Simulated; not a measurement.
Trial structure types under relaxation

These are results of an electronic-structure code, DFT r2SCAN, scalar-relativistic, plane waves, PAW, not measurements. Settings: cutoff 500 eV, Γ-centred meshes no coarser than 0.19 Å⁻¹ for metals and 0.3 Å⁻¹ for insulators (2π included), Gaussian smearing.

Each formula is placed on the named type at a guessed volume, then cell and atoms relax at zero pressure without lowering the symmetry. Keeping the type says nothing about stability against other structures or lower symmetry. Neighbours of unlike kind are counted within 25 % of the shortest distance of their pair. The atoms listed around a site end at a clear gap in distance instead, so their number can differ.

No dispersion correction is applied, so the spacing between layers, chains or molecules is poorly fixed, and with it the volume and density. Spin–orbit coupling is left out.

Run without spin polarisation, though moments may exist and would change the cell: InO.

(1) Does Hg3S keep the Li3N type (P6/mmm, No. 191), with S for N, Hg for Li?

(2) SnMo on the tungsten carbide type (P-6m2, No. 187), with Sn for W, Mo for C: does the type hold?

(3) Does InO keep the wurtzite type (P6_3mc, No. 186), with In for Zn?

## Answers

(1) Only loosely: it keeps the symmetry, but the neighbours change from Hg 2.7 S; S 8 Hg to Hg 0.7 S; S 2 Hg. It has a = 5.827 Å, c = 4.844 Å. Around Hg on Wyckoff site b (1 atom of the primitive cell) lie 2 S at 2.42 Å; Hg on Wyckoff site c (2 atoms of the primitive cell) is coordinated by 3 S at 3.36 Å and 3 Hg at 3.36 Å; S is coordinated by 2 Hg at 2.42 Å.

(2) Only loosely: the neighbours of unlike kind stay the same, but the proportions of the cell change a good deal: a = 3.211 Å, c = 4.184 Å. Sn has 6 Mo at 2.80 Å and 6 Sn at 3.21 Å; around Mo lie 6 Sn at 2.80 Å and 6 Mo at 3.21 Å.

(3) Yes: a = 3.620 Å, c = 6.059 Å. In is coordinated by 4 O at 2.23–2.25 Å; O is coordinated by 4 In at 2.23–2.25 Å.

Cost: 3 runs of about 8.6 core-minutes in all, on Intel Xeon Platinum 8375C (Ice Lake), Intel Xeon 6975P-C (Granite Rapids), Intel Xeon Platinum 8488C (Sapphire Rapids) (shared hosts).